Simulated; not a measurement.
A free-standing layer: LiBr (FeSe-type layer)

A guessed layer is relaxed in its plane on PAW files, symmetry kept. The start:

```
Li Br
1.0
     3.91840    0.00000    0.00000
     0.00000    3.91840    0.00000
     0.00000    0.00000   22.00000
Li Br
2 2
Direct
  0.00000 0.00000 0.50000
  0.50000 0.50000 0.50000
  0.00000 0.50000 0.56764
  0.50000 0.00000 0.43236
```

Level of theory: DFT with PBE, scalar-relativistic, in the program; a Γ-centred 9×9×1 k mesh, Fermi–Dirac smearing of 0.03 eV, no spin polarisation. LAPW: all electrons, basis error target 1 meV/atom; PAW: frozen-core files, cutoff 420 eV.

The relaxation takes a 11×11×1 mesh and no images along the normal. Single points take 16 Å of vacuum and a dipole correction. Whether the layer is stable against distortions or other structures wasn't tested.

Q: What geometry does it relax to?

A: a = 4.487 Å, 2.420 Å between the outer atoms, shortest distance 2.549 Å. The cell:
```yaml
crystal:
  lattice:
    - [4.48670, 0.00000, 0.00000]
    - [0.00000, 4.48670, 0.00000]
    - [0.00000, 0.00000, 18.42030]
  atoms:
    - { symbol: Li, position: [0.00000, 0.00000, 0.50000] }
    - { symbol: Li, position: [0.50000, 0.50000, 0.50000] }
    - { symbol: Br, position: [0.00000, 0.50000, 0.56570] }
    - { symbol: Br, position: [0.50000, 0.00000, 0.43430] }
```

Q: What are its gap and its levels against the vacuum?

A: LAPW: gap 5.42 eV, valence top 7.49 eV below the vacuum level. PAW: gap 5.42 eV, valence top 7.49 eV below the vacuum level.

Q: How does its energy compare with the elements (Br solid Br2, Li bcc)?

A: It lies at -1.524 eV/atom by LAPW and -1.524 eV/atom by PAW. PBE lacks dispersion, which leaves layered or molecular solids underbound, be they references or the compound itself.

Q: Both vectors of the plane are scaled by 0.95, heights and fractions held. What does LAPW give on a 10×10×1 mesh?

A: The energy rises by 22.8 meV/atom, the mean stress in the plane is 1.6 N/m (positive in compression), and the sheet is: gap 5.68 eV, valence top 7.53 eV below the vacuum level. Read as harmonic, ΔE/(A·ε²) = C11 + C12 ≈ 29 N/m with the atoms clamped, a rough figure, since a strain of this size isn't harmonic. The energy difference spans two meshes, which adds about a meV/atom of noise.

Q: Both vectors of the plane are scaled by 1.1, heights and fractions held. What does LAPW give on a 8×8×1 mesh?

A: The energy rises by 64.2 meV/atom, the mean stress in the plane is -1.7 N/m (positive in compression), and the sheet is: gap 4.92 eV, valence top 7.37 eV below the vacuum level. Read as harmonic, ΔE/(A·ε²) = C11 + C12 ≈ 20 N/m with the atoms clamped, a rough figure, since a strain of this size isn't harmonic. The energy difference spans two meshes, which adds about a meV/atom of noise.

Cost: 7 timed runs behind this (inputs of 4 atoms) needed 12 to 55 s of wall time each (median 34 s), on 2 threads of Arm Neoverse V1. Launch command: `dft run input.yaml --threads 2 --pin off --max-ram 5120MiB --backend cpu --events-out ev --progress --plain --runs-dir out`. The hosts were shared, so the times are rough. The program was a development build.
